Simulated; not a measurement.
Theory: DFT PBE, scalar-relativistic, plane waves, PAW. All cells share a 420 eV cutoff and Γ-centred k meshes spaced at most about 0.3 Å⁻¹ (about 0.25 or finer for metals, 2π included). No spin polarisation.

All energies are static (0 K, no zero-point motion).

Two relaxed structures of GaS2:

A.

```yaml
crystal:
  lattice:
    - [3.35092, 0.00000, 0.00000]
    - [-1.67546, 2.90198, 0.00000]
    - [0.00000, 0.00000, 7.20894]
  atoms:
    - { symbol: Ga, position: [0.00000, 0.00000, 0.00000] }
    - { symbol: S, position: [0.33333, 0.66667, 0.20832] }
    - { symbol: S, position: [0.66667, 0.33333, 0.79168] }
```

B.

```yaml
crystal:
  lattice:
    - [-2.94557, 2.94557, 3.40738]
    - [2.94557, -2.94557, 3.40738]
    - [2.94557, 2.94557, -3.40738]
  atoms:
    - { symbol: Ga, position: [0.25000, 0.25000, 0.00000] }
    - { symbol: Ga, position: [0.75000, 0.75000, 0.00000] }
    - { symbol: S, position: [0.62185, 0.12185, 0.74370] }
    - { symbol: S, position: [0.12185, 0.37815, 0.50000] }
    - { symbol: S, position: [0.37815, 0.87815, 0.25630] }
    - { symbol: S, position: [0.87815, 0.62185, 0.50000] }
```

Question: Which form is favoured at zero pressure, and by what margin per atom?

Answer: A is lower, by 97 meV/atom. A has space group P-3m1 (No. 164), 23.4 Å³/atom and no gap on its mesh; B has space group I4/mcm (No. 140), 19.7 Å³/atom and no gap. Counting S atoms around Ga (those within 1.25 times the shortest such distance or 1.15 times the sum of covalent radii, 1.27 where that leaves under three; the shortest distance is added where it exceeds 1.18 times the sum of covalent radii), A has Ga 6 and B has Ga 8 from 2.9 Å. B holds S–S pairs (shortest 2.03 Å); in A the shortest S–S distance is 3.35 Å. In A, Ga is surrounded by 6 S at 2.45 Å; S is surrounded by 3 Ga at 2.45 Å. In B, around Ga lie 8 S at 2.89 Å and 2 Ga at 3.41 Å; S is surrounded by 1 S at 2.03 Å and 4 Ga at 2.89 Å. Both come from invented guesses.

No dispersion correction is applied, so the spacing and binding between layers, chains or molecules are poorly described (P-3m1), and this can change margins and order among such cells. In P-3m1 an odd number of electrons in the primitive cell allows no gap without spin; a larger cell or a magnetic state could open one. Cells relaxed within their symmetry can be saddle points.
